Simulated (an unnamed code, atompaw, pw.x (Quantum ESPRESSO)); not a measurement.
Equation-of-state test of one PAW (atompaw) potential (tin (Sn))

atompaw 4.2.0.5 input, output lines left out:

```
Sn 50
LDA-PW scalarrelativistic loggrid 1500 logderivrange -3 5 201
5 5 4 0 0 0
5 0 1.75
5 1 2.25
0 0 0
c
c
c
c
v
c
c
c
v
c
c
2
3.00 2.50 2.45 1.55
y
1.65
n
y
2.45
n
y
0.25
n
custom polynom2 7 10 vanderbiltortho sinc
bessel
2.00
2.00
2.75
3.00
3.00
```

Atomic tests: cutoffs needed: 12 Ry and 21 Ry (the cutoffs (Ry, on a coarse ladder) from which the occupation-weighted sum of valence levels, in a spherical-Bessel basis at the reference potential, stays within 10 and 1 mRy of its value at 400 Ry); ghost test: no extra level below or beside the all-electron valence levels (s, p, d, f tested) (spherical-Bessel basis up to 400 Ry, 20 bohr box); lowest eigenvalue of the overlap operator: 0.15 (s channel).

Crystal test: bcc Sn in pw.x 7.5, no spin, 12³ k-points, Fermi–Dirac smearing 0.01 Ry, cutoffs 40/400 Ry. The lattice is a test structure that the element need not adopt, and mesh and smearing are coarse.

pw.x input:

```
&control
  calculation='scf', prefix='x', pseudo_dir='./', outdir='./tmp', tstress=.true., disk_io='low'
/
&system
  ibrav=0, nat=1, ntyp=1, ecutwfc=40, ecutrho=400, nbnd=9,
  occupations='smearing', smearing='fd', degauss=0.01
/
&electrons
  conv_thr=1e-09, mixing_beta=0.4, electron_maxstep=70
/
ATOMIC_SPECIES
Sn 1.0 Sn.UPF
CELL_PARAMETERS angstrom
  -1.85765033 1.85765033 1.85765033
  1.85765033 -1.85765033 1.85765033
  1.85765033 1.85765033 -1.85765033
ATOMIC_POSITIONS crystal
Sn 0.0000 0.0000 0.0000
K_POINTS automatic
12 12 12 0 0 0
```

```bash
pw.x < Sn.scf.in > Sn.scf.out
```

Q: How does the run end?

A: It converges; the pressure is -1.36 GPa against -0.44 GPa from all-electron LAPW. This is a poor potential for the solid. The log shows:

```
     unit-cell volume          =     173.0408 (a.u.)^3
     number of electrons       =         4.00
     number of Kohn-Sham states=            9
     kinetic-energy cutoff     =      40.0000  Ry
     charge density cutoff     =     400.0000  Ry
     scf convergence threshold =      1.0E-09
     Exchange-correlation= SLA PW NOGX NOGC
     number of k points=    72  Fermi-Dirac smearing, width (Ry)=  0.0100
     iteration #  1     ecut=    40.00 Ry     beta= 0.40
     total energy              =    -323.15374912 Ry
     estimated scf accuracy    <       0.00148641 Ry
     iteration #  2     ecut=    40.00 Ry     beta= 0.40
     total energy              =    -323.15323620 Ry
     estimated scf accuracy    <       0.00045156 Ry
     iteration #  3     ecut=    40.00 Ry     beta= 0.40
     total energy              =    -323.15326205 Ry
     estimated scf accuracy    <       0.00000204 Ry
     iteration #  4     ecut=    40.00 Ry     beta= 0.40
     total energy              =    -323.15326813 Ry
     estimated scf accuracy    <       0.00000015 Ry
     iteration #  5     ecut=    40.00 Ry     beta= 0.40
     total energy              =    -323.15326817 Ry
     estimated scf accuracy    <       0.00000009 Ry
     iteration #  6     ecut=    40.00 Ry     beta= 0.40
     total energy              =    -323.15326817 Ry
     estimated scf accuracy    <       0.00000003 Ry
     iteration #  7     ecut=    40.00 Ry     beta= 0.40
     the Fermi energy is     6.7633 ev
!    total energy              =    -323.15326817 Ry
     estimated scf accuracy    <          7.0E-10 Ry
     smearing contrib. (-TS)   =      -0.00234639 Ry
     The total energy is F=E-TS. E is the sum of the following terms:
     one-electron contribution =       4.25192187 Ry
     hartree contribution      =       0.04712244 Ry
     xc contribution           =     -17.28003125 Ry
     ewald contribution        =      -8.29348506 Ry
     one-center paw contrib.   =    -301.87644979 Ry
     convergence has been achieved in   7 iterations
          total   stress  (Ry/bohr**3)                   (kbar)     P=      -13.60
```

One of the runs behind this, made with atompaw, took 6.3 s of wall time on one thread of Intel Xeon Platinum 8259CL. The command was `atompaw < Sn.input > Sn.log`. The machine was shared with other jobs.
